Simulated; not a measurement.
# A free layer of Si

One table from this session's results is given with a row withheld; the runs are named, their logs left out.

Method: DFT PBE+D3(BJ), scalar-relativistic, plane waves, PAW.

## Starting point

Symmetry: P-3m1, No. 164, trigonal system. The conventional cell has a = 3.767 Å, b = 3.767 Å, c = 28.000 Å, α = 90.00°, β = 90.00°, γ = 120.00°. Around Si (site symmetry 3m) lie 3 Si at 2.22 Å.

As a file:

```cif
data_structure
_symmetry_space_group_name_H-M 'P 1'
_symmetry_Int_Tables_number 1
_cell_length_a 3.7675
_cell_length_b 3.7675
_cell_length_c 28.0000
_cell_angle_alpha 90.000
_cell_angle_beta 90.000
_cell_angle_gamma 120.000
_cell_volume 344.18
loop_
_atom_site_label
_atom_site_type_symbol
_atom_site_fract_x
_atom_site_fract_y
_atom_site_fract_z
_atom_site_occupancy
Si1 Si 0.33333 0.66667 0.50793 1
Si2 Si 0.66667 0.33333 0.49207 1
```

The first run:

Along c the cell is not periodic, so the sheet has no images above or below.

Input file input.yaml:

```yaml
crystal:
  lattice:
    - [3.7674649302, 0.0, 0.0]
    - [-1.8837324651, 3.2627203374, 0.0]
    - [0.0, 0.0, 28.0]
  atoms:
    - { symbol: Si, position: [0.3333333333, 0.6666666667, 0.5079285714] }
    - { symbol: Si, position: [0.6666666667, 0.3333333333, 0.4920714286] }
  periodic: [true, true, false]
basis:
  ecutwfc: 420
kpoints:
  mp_grid: { grid: [6, 6, 1] }
hamiltonian:
  xc: pbe
  dispersion: d3bj
scf:
  occupations: { method: gaussian, width: 0.1 }
output:
  forces: true
  stress: true
  eigenvalues: true
```

Among the steps run: A first look at the start; Relaxing the plane's vectors and the atoms; Electronic structure of the layer; +2 % Biaxial strain; Biaxial strain: -2 %; Biaxial strain: +4 %; Biaxial strain: -4 %; +7 % Biaxial strain.

One table of the session follows, with a row left open; its other results are not shown here.

It belongs to the step «The sheet under biaxial strain». 

| strain (%) | energy (meV/cell) | thickness (Å) |
| --- | --- | --- |
| -4 | 117.1 | 0.635 |
| -2 | 29.3 | 0.554 |
| 0 | 0.0 | 0.472 |
| +2 | 28.0 | 0.400 |
| +4 | ? | ? |
| +7 | 323.9 | 0.326 |

Estimate the missing values for strain (%) = +4.

Worked estimate for «energy (meV/cell)». A straight line through the neighbours (2, 28.0) and (7, 323.9) gives 28.0 + (323.9 − 28.0) × (4 − 2) / (7 − 2) = 146.4; a parabola fitted to 3 rows on both sides gives 107.6.

The run gave: energy (meV/cell): 110.4; thickness (Å): 0.346. In «energy (meV/cell)» the line misses by +36.0 and the parabola by -2.8.

Caveats from the session: Warnings in the runs' records: stress scf threshold loose, band edges overlap.

Wall times with 2 atoms in the input, where recorded: PBE+D3(BJ) relaxation (5 runs), 25 to 27 s each; PBE+D3(BJ) single point (2 runs), 5.2 to 49 s each; PBE+D3(BJ) cell relaxation, 78 s. They ran on one thread of AMD EPYC 7571 (where recorded). Launch command of the longest: `dft run input.yaml --threads 1 --pin off --max-ram 2560MiB --backend cpu --events-out ev --progress --plain --runs-dir out`. This isn't a like-for-like benchmark. Some hosts were shared, and the program was a development build.
